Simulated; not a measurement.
Theory: DFT PBE, scalar-relativistic, plane waves, PAW. All cells share a 420 eV cutoff and Γ-centred k meshes spaced at most about 0.3 Å⁻¹ (about 0.25 or finer for metals, 2π included). No spin polarisation in the final relaxations.

Each of these unrelaxed guesses is relaxed in cell and atoms within its symmetry. A guess keeps its type if space group and coordination stay and the shape of the cell changes little (axis ratios within about 15 %, angles within 6°); the volume may change.

1. TaAl2N3

```cif
data_structure
_symmetry_space_group_name_H-M 'P-6m2'
_symmetry_Int_Tables_number 187
_cell_length_a 3.1390
_cell_length_b 3.1390
_cell_length_c 9.2407
_cell_angle_alpha 90.000
_cell_angle_beta 90.000
_cell_angle_gamma 120.000
_cell_volume 78.85
loop_
_atom_site_label
_atom_site_type_symbol
_atom_site_symmetry_multiplicity
_atom_site_Wyckoff_symbol
_atom_site_fract_x
_atom_site_fract_y
_atom_site_fract_z
_atom_site_occupancy
Ta1 Ta 1 a 0.00000 0.00000 0.00000 1
Al1 Al 2 g 0.00000 0.00000 0.33333 1
N1 N 2 i 0.66667 0.33333 0.83333 1
N2 N 1 f 0.66667 0.33333 0.50000 1
```

2. Cd3Te2Se

```cif
data_structure
_symmetry_space_group_name_H-M 'P3m1'
_symmetry_Int_Tables_number 156
_cell_length_a 4.3062
_cell_length_b 4.3062
_cell_length_c 10.5479
_cell_angle_alpha 90.000
_cell_angle_beta 90.000
_cell_angle_gamma 120.000
_cell_volume 169.39
loop_
_atom_site_label
_atom_site_type_symbol
_atom_site_symmetry_multiplicity
_atom_site_Wyckoff_symbol
_atom_site_fract_x
_atom_site_fract_y
_atom_site_fract_z
_atom_site_occupancy
Cd1 Cd 1 b 0.33333 0.66667 0.00000 1
Cd2 Cd 1 c 0.66667 0.33333 0.66667 1
Cd3 Cd 1 a 0.00000 0.00000 0.33333 1
Te1 Te 1 c 0.66667 0.33333 0.91667 1
Te2 Te 1 b 0.33333 0.66667 0.25000 1
Se1 Se 1 a 0.00000 0.00000 0.58333 1
```

3. AsSe2

```cif
data_structure
_symmetry_space_group_name_H-M 'C222'
_symmetry_Int_Tables_number 21
_cell_length_a 4.2973
_cell_length_b 5.9232
_cell_length_c 5.9427
_cell_angle_alpha 90.000
_cell_angle_beta 90.000
_cell_angle_gamma 90.000
_cell_volume 151.26
loop_
_atom_site_label
_atom_site_type_symbol
_atom_site_symmetry_multiplicity
_atom_site_Wyckoff_symbol
_atom_site_fract_x
_atom_site_fract_y
_atom_site_fract_z
_atom_site_occupancy
As1 As 2 a 0.00000 0.00000 0.00000 1
Se1 Se 4 k 0.25000 0.25000 0.26457 1
```

4. TaO5

```cif
data_structure
_symmetry_space_group_name_H-M 'P-62m'
_symmetry_Int_Tables_number 189
_cell_length_a 4.0115
_cell_length_b 4.0115
_cell_length_c 4.8845
_cell_angle_alpha 90.000
_cell_angle_beta 90.000
_cell_angle_gamma 120.000
_cell_volume 68.07
loop_
_atom_site_label
_atom_site_type_symbol
_atom_site_symmetry_multiplicity
_atom_site_Wyckoff_symbol
_atom_site_fract_x
_atom_site_fract_y
_atom_site_fract_z
_atom_site_occupancy
Ta1 Ta 1 a 0.00000 0.00000 0.00000 1
O1 O 2 e 0.00000 0.00000 0.35859 1
O2 O 3 g 0.62156 0.00000 0.50000 1
```

Task: Which keep their type?

Result: Guesses 1 and 2 keep their type.

```tsv
guess	kept	start group	end group	V start (Å³/atom)	V end	b/a and c/a, end over start	nearest neighbours start	nearest neighbours end
1	yes	P-6m2	P-6m2	13.1	9.7	1.00, 0.95	Al 6, N 6, Ta 6	Al 6, N 6, Ta 6
2	yes	P3m1	P3m1	28.2	34.0	1.00, 1.00	Cd 4, Se 4, Te 4	Cd 4, Se 4, Te 4
3	no	C222	P-4m2	25.2	26.4	-	As 4, Se 2	As 4, Se 2
4	no	P-62m	P6/mmm	11.3	15.6	-	O 1/2, Ta 2	O 1/4, Ta 2
```

Neighbours count within 15 % of an atom's shortest distance; end groups are read at 0.02 Å (0.05 Å in metals).

No dispersion correction is applied, so the spacing and binding between layers, chains or molecules are poorly described (AsSe2 P-4m2, TaO5 P6/mmm). These runs have no spin–orbit coupling, which can matter for Ta and Te. In AsSe2 P-4m2, TaO5 P6/mmm an odd number of electrons in the primitive cell allows no gap without spin; a larger cell or a magnetic state could open one. A magnetic state wasn't ruled out in cells without spin, among them AsSe2 P-4m2. Cells relaxed within their symmetry can be saddle points.

In counts of neighbours, a slash parts the counts of unlike sites.

Time and hardware: 4 of the runs behind this (PBE cell relaxation; inputs of 3 to 6 atoms) took 49 s to 5.8 min of wall time each, on one thread of various Arm Neoverse and Intel Xeon processors. Launch command: `dft run input.yaml --threads 1 --pin off --max-ram 2560MiB --backend cpu --events-out ev --progress --plain --runs-dir out`. The hosts were shared, and the program was a development build.
